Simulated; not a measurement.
**HfO2 monolayer (2H) under biaxial strain in the plane of the sheet**

Aim: how do the optical modes of HfO2 monolayer (2H) shift and split under this strain?

Calculated with an electronic-structure code; DFT PBE, scalar-relativistic, plane waves, PAW; PAW set soft_1.

Report form: the programs' logs are mostly left out.

### Step 1. Set-up

The cell holds 3 atoms: 1 Hf and 2 O. Its edges and angles: a = 3.240 Å, b = 3.240 Å, c = 28.700 Å, α = 90.0°, β = 90.0°, γ = 120.0°. Vacuum lies along c. The height across the vacuum is the one that the program set for its solve, not the one typed.

### Step 2. A rough relaxation first

A rough relaxation comes first, because large forces or stress need no tight tolerances yet. The program lengthens the typed cell of 20.0 Å along the normal to 28.7 Å, as its cut-off of the electrostatics needs, and moves no atom.

input.yaml reads:

```yaml
crystal:
  lattice:
    - [3.24, 0.0, 0.0]
    - [-1.62, 2.80592, 0.0]
    - [0.0, 0.0, 20.0]
  atoms:
    - { symbol: Hf, position: [0.333333, 0.666667, 0.5] }
    - { symbol: O, position: [0.666667, 0.333333, 0.56125] }
    - { symbol: O, position: [0.666667, 0.333333, 0.43875] }
  periodic: [true, true, false]
kpoints:
  mp_grid: { grid: [9, 9, 1] }
hamiltonian:
  xc: pbe
  pseudopotentials: { kind: paw, paw: { folder: soft_1 } }
scf:
  occupations: { method: gaussian, width: 0.1 }
output:
  forces: true
  stress: true
  eigenvalues: true
relax:
  adjacent_minimum: "off"
  f_tol: 0.05
  max_steps: 80
  cell: { stress_2d_tol: 0.02 }
```

The run is started by

```sh
$ dft run input.yaml --threads 4 --pin off --max-ram 16384MiB --backend cpu --events-out ev --progress --plain --runs-dir out
```

Run time: 17 s. Hardware: 4 threads of Arm Neoverse V2, shared host; peak memory 0.54 GiB; 63 s of CPU time.

Relaxation path:

```csv
step,energy less that of the first step (eV),largest force component (eV/Å),volume (Å³)
1,0.0000,1.7438,260.92
2,-0.2462,1.4886,244.50
3,-0.3139,0.3715,238.96
4,-0.3224,0.0518,242.27
5,-0.3227,0.0046,241.89
6*,-0.3175,0.0046,241.89
7,-0.3177,0.0004,241.68
8*,-0.3176,0.0004,241.68
```

Relaxation steps marked * repeat the geometry before them on a plane-wave basis chosen anew for their cell, so energy and pressure can jump there.

Forces are held to the 12 operations that the run works with; a distortion that breaks them can't arise in this run.

```csv
cell as run,before,after,change
a (Å),3.240,3.118,-3.8 %
b (Å),3.240,3.118,-3.8 %
```

The atoms that moved most (Å, along periodic axes as changes of fractional coordinates times the final cell, across vacuum about the mean position):

```
atom     dx     dy      dz  length
  O2  0.000  0.000  -0.060   0.060
  O3  0.000  0.000   0.060   0.060
```

Final coordinates:

```cif
data_structure
_symmetry_space_group_name_H-M 'P 1'
_symmetry_Int_Tables_number 1
_cell_length_a 3.1183
_cell_length_b 3.1183
_cell_length_c 28.7000
_cell_angle_alpha 90.000
_cell_angle_beta 90.000
_cell_angle_gamma 120.000
_cell_volume 241.68
loop_
_atom_site_label
_atom_site_type_symbol
_atom_site_fract_x
_atom_site_fract_y
_atom_site_fract_z
_atom_site_occupancy
Hf1 Hf 0.33333 0.66667 0.34843 1
O2 O 0.66667 0.33333 0.38903 1
O3 O 0.66667 0.33333 0.30783 1
```

Numbers from this step:

* gap on the k-mesh: 2.105 eV
* area per atom: 2.807 Å²

The relaxation ends with a largest force component of 4.1e-4 eV/Å.

### Step 3. Bringing the structure to rest

The cell and atoms are relaxed, since residual forces and stress would shift the frequencies.

input.yaml reads:

```yaml
crystal:
  lattice:
    - [3.1182621236, 0.0, 0.0]
    - [-1.5591310618, 2.7004942147, 0.0]
    - [0.0, 0.0, 28.7]
  atoms:
    - { symbol: Hf, position: [0.3333333333, 0.6666666667, 0.3484320557] }
    - { symbol: O, position: [0.6666666667, 0.3333333333, 0.3890334169] }
    - { symbol: O, position: [0.6666666667, 0.3333333333, 0.3078306946] }
  periodic: [true, true, false]
kpoints:
  mp_grid: { grid: [12, 12, 1] }
hamiltonian:
  xc: pbe
  pseudopotentials: { kind: paw, paw: { folder: soft_1 } }
scf:
  occupations: { method: gaussian, width: 0.02 }
output:
  forces: true
  stress: true
  eigenvalues: true
  write_density: true
  write_potential: true
  elf: true
  volumetric_format: npy
relax:
  adjacent_minimum: "off"
  f_tol: 0.005
  max_steps: 80
  cell: { stress_2d_tol: 0.02 }
```

Run time: 7.6 s. Hardware: 4 threads; peak memory 0.55 GiB; 29 s of CPU time.

Little changed from the start: no atom moved by 0.005 Å and no cell edge by 0.1 %.

Numbers from this step:

| Property | Result |
| --- | --- |
| gap on the k-mesh | 2.040 eV |

ELF in the ac plane at fractional y = 0.333, with atoms of O within 0.2 Å of it. It is the smooth field of the valence electrons, not physical close to the nuclei.

Ten even steps from '0' (0.00) to '9' (0.81), each cell a mean:
```
0000000000000000
0000000000000000
0000000000000000
0000000000000000
0000000000000000
0000000000000000
0000000000000000
0000000000000000
0000000000000000
0000000000000000
0000000000000000
0000000000000000
0000000000000000
1000012456666543
5100137999778998
1234322345555432
4100136999778997
1000013467777653
0000000000000000
0000000000000000
0000000000000000
0000000000000000
0000000000000000
0000000000000000
```
Columns run along a (3.1 Å), rows up along c (28.7 Å). Atoms in or near the plane, at fractional coordinates: O at (0.67, 0.39), O at (0.67, 0.31).

Electrostatic potential energy in the ac plane at fractional y = 0.333, with atoms of O within 0.2 Å of it. With pseudopotentials it is smooth inside the atoms' cores, unlike the true potential.

Values in eV, 24 rows by 16 columns, each cell a mean:
```
  0   0   0   0   0   0   0   0   0   0   0   0   0   0   0   0
  0   0   0   0   0   0   0   0   0   0   0   0   0   0   0   0
  0   0   0   0   0   0   0   0   0   0   0   0   0   0   0   0
  0   0   0   0   0   0   0   0   0   0   0   0   0   0   0   0
  0   0   0   0   0   0   0   0   0   0   0   0   0   0   0   0
  0   0   0   0   0   0   0   0   0   0   0   0   0   0   0   0
  0   0   0   0   0   0   0   0   0   0   0   0   0   0   0   0
  0   0   0   0   0   0   0   0   0   0   0   0   0   0   0   0
  0   0   0   0   0   0   0   0   0   0   0   0   0   0   0   0
  0   0   0   0   0   0   0   0   0   0   0   0   0   0   0   0
  0   0   0   0   0   0   0   0   0   0   0   0   0   0   0   0
  0   0   0   0   0   0   0   0   0   0   0   0   0   0   0   0
  0   0   0   0   0   0   0   0   0   0   0   0   0   0   0   0
  0   0  -1  -1  -1   0   0   0   0   0  -1  -1  -1   0   0   0
 -6  -6  -7  -7  -6  -6  -6 -10 -22 -25 -26 -27 -26 -24 -15  -6
-18 -22 -24 -24 -23 -20 -15 -12 -10 -10 -12 -12 -11  -9 -10 -13
 -7  -8  -9  -9  -8  -7  -7 -11 -23 -27 -27 -27 -27 -24 -15  -7
 -1  -1  -1  -1  -1  -1   0  -1  -1  -2  -3  -3  -2  -1  -1   0
  0   0   0   0   0   0   0   0   0   0   0   0   0   0   0   0
  0   0   0   0   0   0   0   0   0   0   0   0   0   0   0   0
  0   0   0   0   0   0   0   0   0   0   0   0   0   0   0   0
  0   0   0   0   0   0   0   0   0   0   0   0   0   0   0   0
  0   0   0   0   0   0   0   0   0   0   0   0   0   0   0   0
  0   0   0   0   0   0   0   0   0   0   0   0   0   0   0   0
```
Columns run along a (3.1 Å; values clipped at the 3rd and 97th percentile), rows up along c (28.7 Å). Atoms in or near the plane, at fractional coordinates: O at (0.67, 0.39), O at (0.67, 0.31).

Valence density in the ac plane at fractional y = 0.333, with atoms of O within 0.2 Å of it. It is the smooth field of the valence electrons, not physical close to the nuclei.

Ten steps, logarithmic in the rise over the least value, from '0' (0.0 e/Å³) to '9' (5.5 e/Å³), each cell a mean:
```
0000000000000000
0000000000000000
0000000000000000
0000000000000000
0000000000000000
0000000000000000
0000000000000000
0000000000000000
0000000000000000
0000000000000000
0000000000000000
0000000000000000
0000000000000000
0000001122332211
3222234579999864
4555544455555544
3322334679999865
1000001223443321
0000000000000000
0000000000000000
0000000000000000
0000000000000000
0000000000000000
0000000000000000
```
Columns run along a (3.1 Å), rows up along c (28.7 Å). Atoms in or near the plane, at fractional coordinates: O at (0.67, 0.39), O at (0.67, 0.31).

### Step 4. Tight relaxation

Phonons need small forces and stress, so the relaxation is finished with tight tolerances on 12×12×1 k points.

Changes to input.yaml since step 3:

```diff
@@ -16,3 +16,3 @@
 scf:
-  occupations: { method: gaussian, width: 0.02 }
+  occupations: { method: fixed }
 output:
@@ -27,4 +27,4 @@
   adjacent_minimum: "off"
-  f_tol: 0.005
-  max_steps: 80
-  cell: { stress_2d_tol: 0.02 }
+  f_tol: 0.001
+  max_steps: 60
+  cell: { stress_2d_tol: 0.002 }
```

Elapsed: 10 s, on 4 threads; peak memory 0.55 GiB; 40 s of CPU time.

Little changed from the start: no atom moved by 0.005 Å and no cell edge by 0.1 %.

Electrostatic potential energy in the ac plane at fractional y = 0.333, with atoms of O within 0.2 Å of it. With pseudopotentials it is smooth inside the atoms' cores, unlike the true potential.

Ten even steps from '0' (-27 eV) to '9' (0 eV), each cell a mean:
```
9999999999999999
9999999999999999
9999999999999999
9999999999999999
9999999999999999
9999999999999999
9999999999999999
9999999999999999
9999999999999999
9999999999999999
9999999999999999
9999999999999999
9999999999999999
9999999999999999
7777777610000147
3100124566555664
7766677510000047
9999999999889999
9999999999999999
9999999999999999
9999999999999999
9999999999999999
9999999999999999
9999999999999999
```
Columns run along a (3.1 Å; values clipped at the 3rd and 97th percentile), rows up along c (28.7 Å). Atoms in or near the plane, at fractional coordinates: O at (0.67, 0.39), O at (0.67, 0.31).

ELF in the ac plane at fractional y = 0.333, with atoms of O within 0.2 Å of it. It is the smooth field of the valence electrons, not physical close to the nuclei.

Ten even steps from '_' (0.00) to '@' (0.81), each cell a mean:
```
________________________________
________________________________
________________________________
________________________________
________________________________
________________________________
________________________________
________________________________
________________________________
________________________________
________________________________
________________________________
________________________________
..________..::==++********++==--
++..____..--##@@@@@@####%%@@@@%%
..::--==--::::--==++++++++==--::
==..____..--**@@@@@@####%%@@@@##
..________..--==**########**++--
________________________________
________________________________
________________________________
________________________________
________________________________
________________________________
```
Columns run along a (3.1 Å), rows up along c (28.7 Å). Atoms in or near the plane, at fractional coordinates: O at (0.67, 0.39), O at (0.67, 0.31).

Valence density in the ac plane at fractional y = 0.333, with atoms of O within 0.2 Å of it. It is the smooth field of the valence electrons, not physical close to the nuclei.

Ten steps, logarithmic in the rise over the least value, from '_' (0.0 e/Å³) to '@' (5.5 e/Å³), each cell a mean:
```
________________________________
________________________________
________________________________
________________________________
________________________________
________________________________
________________________________
________________________________
________________________________
________________________________
________________________________
________________________________
________________________________
____________....::::----::::....
--::::::::--==++##@@@@@@@@%%**==
==++++++++======++++++++++++====
----::::----==**##@@@@@@@@%%**++
..__________..::::--====----::..
________________________________
________________________________
________________________________
________________________________
________________________________
________________________________
```
Columns run along a (3.1 Å), rows up along c (28.7 Å). Atoms in or near the plane, at fractional coordinates: O at (0.67, 0.39), O at (0.67, 0.31).

The largest force component left is 0.79 meV/Å, within the tolerances set.

### Step 5. Zone-centre response at rest

The force constants come from the linear response of the density to a displacement.

The modes at rest are the reference of the series.

input.yaml, the sections that differ from step 4:

```yaml
crystal:
  lattice:
    - [3.1181450886, 0.0, 0.0]
    - [-1.5590725443, 2.7003928594, 0.0]
    - [0.0, 0.0, 28.7]
  atoms:
    - { symbol: Hf, position: [0.3333333333, 0.6666666667, 0.3484320557] }
    - { symbol: O, position: [0.6666666667, 0.3333333333, 0.3890345354] }
    - { symbol: O, position: [0.6666666667, 0.3333333333, 0.3078295761] }
  periodic: [true, true, false]
output:
  eigenvalues: true
phonons:
  method: dfpt
# kpoints, hamiltonian, scf: as in step 4
# relax: removed
```

Wall time 43 s (4 threads); peak memory 1.1 GiB; 2.7 min of CPU time.

This step gave:

| Item | Value |
| --- | --- |
| sum-rule residual before enforcement | 2.01e-4 eV/Å² |
| point group | -6m2 |
| highest optical mode at the zone centre (no LO-TO term) | 682.4 cm⁻¹ |
| lowest optical zone-centre mode | -182.7 cm⁻¹ |

Without the LO-TO term. Patterns of degenerate modes are one choice out of their space. Modes at Γ, with each element's share of the kinetic energy (negative means imaginary):

| mode | frequency (cm⁻¹) | symmetry | Hf % | O % |
| --- | --- | --- | --- | --- |
| 1 | -182.7 | E'' | 0 | 100 |
| 2 | -182.7 | E'' | 0 | 100 |
| 3 | 0.0 | acoustic | 85 | 15 |
| 4 | 0.0 | acoustic | 85 | 15 |
| 5 | 0.0 | acoustic | 85 | 15 |
| 6 | 362.4 | E' | 15 | 85 |
| 7 | 362.4 | E' | 15 | 85 |
| 8 | 539.0 | A2'' | 15 | 85 |
| 9 | 682.4 | A1' | 0 | 100 |

Displacements in mode 1 (-182.7 cm⁻¹), the largest set to 1:
```
Hf1  0.00  0.00  0.00
O2   0.45 -1.00  0.00
O3  -0.45  1.00  0.00
```

Displacements in mode 9 (682.4 cm⁻¹), the largest set to 1:
```
Hf1  0.00  0.00  0.00
O2   0.00  0.00  1.00
O3   0.00  0.00 -1.00
```

Before it was imposed, the acoustic sum rule was missed by 2.0e-4 eV/Å². Small misses are needed for a sound result but don't prove that mesh and cutoff are converged. The lowest optical mode is imaginary, 182.7i cm⁻¹, so the energy falls along it.

### Step 6. Relaxation of a member: biaxial strain of +5 % in the plane of the sheet

The cell takes a biaxial strain of +5 % in the plane of the sheet. The cell is held, and the atoms relax in it.

input.yaml, the sections that differ from step 5:

```yaml
crystal:
  lattice:
    - [3.274052343, 0.0, 0.0]
    - [-1.6370261715, 2.8354125023, 0.0]
    - [0.0, 0.0, 28.7]
  atoms:
    - { symbol: Hf, position: [0.3333333333, 0.6666666667, 0.3484320557] }
    - { symbol: O, position: [0.6666666667, 0.3333333333, 0.3885196271] }
    - { symbol: O, position: [0.6666666667, 0.3333333333, 0.3083444843] }
  periodic: [true, true, false]
output:
  forces: true
  stress: true
  eigenvalues: true
relax:
  adjacent_minimum: "off"
  f_tol: 0.001
  max_steps: 60
# kpoints, hamiltonian, scf: as in step 5
# phonons: removed
```

Wall time 12 s (4 threads); peak memory 0.56 GiB; 43 s of CPU time.

No atom moved by 0.005 Å in the relaxation.

This step gave:

```yaml
gap_on_the_k_mesh: 1.642 eV
area_per_atom: 3.094 Å²
```

The largest force component left is 0.27 meV/Å.

### Step 7. Modes of this member: biaxial strain of +5 % in the plane of the sheet

The zone-centre modes follow for biaxial strain of +5 % in the plane of the sheet.

input.yaml, the sections that differ from step 6:

```yaml
crystal:
  lattice:
    - [3.274052343, 0.0, 0.0]
    - [-1.6370261715, 2.8354125023, 0.0]
    - [0.0, 0.0, 28.7]
  atoms:
    - { symbol: Hf, position: [0.3333333333, 0.6666666667, 0.3484320557] }
    - { symbol: O, position: [0.6666666667, 0.3333333333, 0.3884323138] }
    - { symbol: O, position: [0.6666666667, 0.3333333333, 0.3084317976] }
  periodic: [true, true, false]
output:
  eigenvalues: true
phonons:
  method: dfpt
# kpoints, hamiltonian, scf: as in step 6
# relax: removed
```

Wall time 49 s (4 threads); peak memory 1.2 GiB; 3.1 min of CPU time.

Numbers from this step:

* sum-rule residual before enforcement: 1.51e-4 eV/Å²
* highest optical mode at the zone centre (no LO-TO term): 673.1 cm⁻¹
* lowest optical zone-centre mode: -294.8 cm⁻¹

Without the LO-TO term. Patterns of degenerate modes are one choice out of their space. The modes at Γ (shares of kinetic energy by element, %) (negative means imaginary):

```
mode  frequency (cm⁻¹)  symmetry  Hf %  O %
   1            -294.8       E''     0  100
   2            -294.8       E''     0  100
   3               0.0  acoustic    85   15
   4               0.0  acoustic    85   15
   5               0.0  acoustic    85   15
   6             285.4        E'    15   85
   7             285.4        E'    15   85
   8             475.3      A2''    15   85
   9             673.1       A1'     0  100
```

Displacements in mode 1 (-294.8 cm⁻¹), the largest set to 1:
```
Hf1  0.00  0.00  0.00
O2   0.04  1.00  0.00
O3  -0.04 -1.00  0.00
```

Displacements in mode 9 (673.1 cm⁻¹), the largest set to 1:
```
Hf1  0.00  0.00  0.00
O2   0.00  0.00  1.00
O3   0.00  0.00 -1.00
```

The lowest optical mode is imaginary, 294.8i cm⁻¹, so the energy falls along it, and the highest lies at 673.1 cm⁻¹.

[end of part 1 of 2]

[Logs are printed without paths, hosts, clocks, repeated set-up lines and the standing remarks that a program may print on its own settings, such as how far it seeks lower states.]

[Hosts, paths, dates, database ids (printed as entryN), source tags and the programs' standing remarks are cut or masked in the printed files.]
